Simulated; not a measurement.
Ni started on an Al site in zincblende AlAs, 64 atoms, charge +1

All numbers come from an electronic-structure code (PAW, plane waves, no spin–orbit coupling) at the single k point (¼, ¼, ¼) without its symmetry partners. The atoms were relaxed with PBEsol in a fixed cell; other functionals are single points on those atoms unless said otherwise. The valence top and gap of the host come from its small cell on a dense mesh, with the band extrema sought between the mesh points, lined up by the mean potential, PBEsol gap 1.34 eV, HSE06 gap 2.09 eV. The charge correction uses an assumed dielectric constant of 10.1.

Cell: a = 11.348 Å, b = 11.348 Å, c = 11.348 Å, α = 90.00°, β = 90.00°, γ = 90.00°.

Nearest atoms after relaxation, from the placed atom (for vacancies from the middle of the vacant sites): As at 2.28 Å, As at 2.31 Å, As at 2.31 Å, As at 2.32 Å.

Chemical potentials μ are those of reference phases of the elements at zero temperature by the same functional (the usual solids, diamond for C, grey Sn, and the molecules H2, N2, O2, F2, Cl2, Br2 and S8).

| functional | E(defect) − E(host) − Σ nμ + q·E_VBM (eV) | monopole (eV) | alignment (eV) | formation energy at E_F = VBM (eV) | moment (μB) | wall time, shared host |
| --- | --- | --- | --- | --- | --- | --- |
| PBEsol | 2.08 | 0.18 | 0.01 | 2.27 | 0 (no spin) | 5.8 s on NVIDIA GB300 (relaxation) |
| HSE06 | 2.34 | 0.18 | 0.02 | 2.54 | 0 (no spin) | 44 s on NVIDIA GB300 |

How does the monopole term follow by hand for this cubic cell?

q²·α·e²/(4πε₀)/(2εL) with the Madelung constant α = 2.837 and e²/4πε₀ = 14.40 eV·Å: 1 × 2.837 × 14.40 / (2 × 10.1 × 11.348) = 0.18 eV.

HSE06 one-electron levels near the gap (the ten most localised at most), from the host's valence top, not corrected for the charge's images:

| level (eV) | spin | filling | atoms sharing it | element of the atom with most weight |
| --- | --- | --- | --- | --- |
| -0.27 | both | 2.00 | 17.2 | Ni |
| -0.25 | both | 2.00 | 32.5 | spread |
| -0.25 | both | 2.00 | 44.1 | spread |
| 0.73 | both | 0.00 | 8.0 | Ni |
| 0.74 | both | 0.00 | 7.9 | Ni |

The runs had no spin polarisation though PBEsol leaves holes or close levels at the Fermi level; a state of higher spin may be lower.

All elements are taken at their own reference at once; growth conditions shift these energies, within the limits that competing phases set.

One k point and a cell of this size can leave errors of several tenths of an eV in such numbers.

Nickel draws its arsenic neighbours in: all four listed Ni–As distances are shorter than the host's Al–As bond. This fits the compact, covalently bonding Ni d shell and the partly emptied antibonding orbitals. With charge +1 on the aluminium site, the formal count is Ni(IV), d⁶, although strong mixing with As p states makes the real charge on nickel much smaller. The two nearly degenerate empty levels at 0.73 and 0.74 eV lie in the lower half of the HSE06 gap and are probably the unfilled part of the t₂ set, antibonding between Ni d and As p.

In a tetrahedral field, two electrons in t₂ would favour parallel spins by Hund's rule. Forcing them to pair in one orbital instead favours a Jahn–Teller distortion, so the one slightly shorter bond may partly reflect the imposed pairing. The positive formation energies at the valence top show a cost for incorporating this charge state relative to the elements, but with no other charge state computed they don't establish a donor or acceptor transition level.
